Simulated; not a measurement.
SnO (GeS-type puckered monolayer) (it has left that coordination), relaxed with r2SCAN. The sheet's in-plane cell has a = 3.787 Å, b = 3.759 Å (γ = 90.0°), and its outermost atoms lie 2.34 Å apart along the normal. Around Sn lie 4 O at 2.22 Å; around O lie 4 Sn at 2.22 Å.

5 runs of a PAW code on this cell differ in the functional (and in the settings that go with it). Levels are in eV from each run's valence top; v1 is the last filled band, c1 the first empty one.

Run A, mean stress -1.2 N/m (compression positive):
```
point     v5     v3     v1    c1    c2    c3
    Γ  -3.72  -1.78  -0.07  3.06  3.19  5.50
    X  -3.90  -3.47  -0.55  3.15  3.15  5.91
    S  -4.09  -1.10  -0.66  3.12  3.12  5.27
```

Run B, mean stress 0.0 N/m (compression positive):
```
point     v5     v3     v1    c1    c2    c3
    Γ  -3.67  -1.93  -0.08  3.79  3.81  5.96
    X  -4.02  -3.62  -0.55  3.55  3.55  6.65
    S  -4.22  -1.25  -0.58  3.58  3.58  5.77
```

Run C, mean stress -0.1 N/m (compression positive):
```
point     v5     v3     v1    c1    c2    c3
    Γ  -3.84  -2.28  -0.11  4.90  5.06  6.57
    X  -4.46  -4.09  -0.57  4.80  4.80  7.84
    S  -4.68  -1.56  -0.53  4.85  4.85  7.09
```

Run D, mean stress -1.4 N/m (compression positive):
```
point     v5     v3     v1    c1    c2    c3
    Γ  -3.84  -2.37  -0.11  5.29  5.42  6.98
    X  -4.56  -4.19  -0.57  5.00  5.00  8.32
    S  -4.77  -1.65  -0.51  5.13  5.13  7.40
```

Run E, mean stress 0.0 N/m (compression positive):
```
point     v5     v3     v1    c1    c2    c3
    Γ  -3.80  -2.27  -0.10  4.19  4.33  6.02
    X  -4.44  -4.07  -0.57  4.07  4.07  7.11
    S  -4.66  -1.55  -0.54  4.12  4.12  6.34
```

Task: Match the runs to LDA, r2SCAN, HSE06, PBE0, r2SCAN0.

Result: A is LDA, B is r2SCAN, C is PBE0, D is r2SCAN0, E is HSE06. In order of the gap: LDA 2.97, r2SCAN 3.44, HSE06 3.99, PBE0 4.71, r2SCAN0 4.96 eV.

All values are calculated for a non-magnetic cell, which may be hypothetical.

No spin-orbit coupling is included; it can move band edges with weight on the heavy atoms by tenths of an eV.

The program warns that its thresholds are loose for a hybrid's stress.

The meshes of the hybrids are coarse, so their gaps aren't converged to the digits shown.

Run times: 8 timed runs behind this (inputs of 4 atoms) took 7.7 s to 2.7 min of wall time each (median 1.7 min), on 2 threads of AMD EPYC 7R13 (Zen 3), plus one NVIDIA H100 GPU for 5 of the runs. Of these: LDA single point, 7.7 s on 2 threads; PBE band structure, 9.6 s on 2 threads; r2SCAN relaxation, 86 s on one NVIDIA H100 GPU, with 2 threads; r2SCAN0 single point, 2 min on one NVIDIA H100 GPU, with 2 threads; HSE06 single point, 2.6 min on one NVIDIA H100 GPU, with 2 threads; PBE0 single point, 2.7 min on one NVIDIA H100 GPU, with 2 threads. This isn't a like-for-like benchmark. The hosts were shared, and the program was a development build.
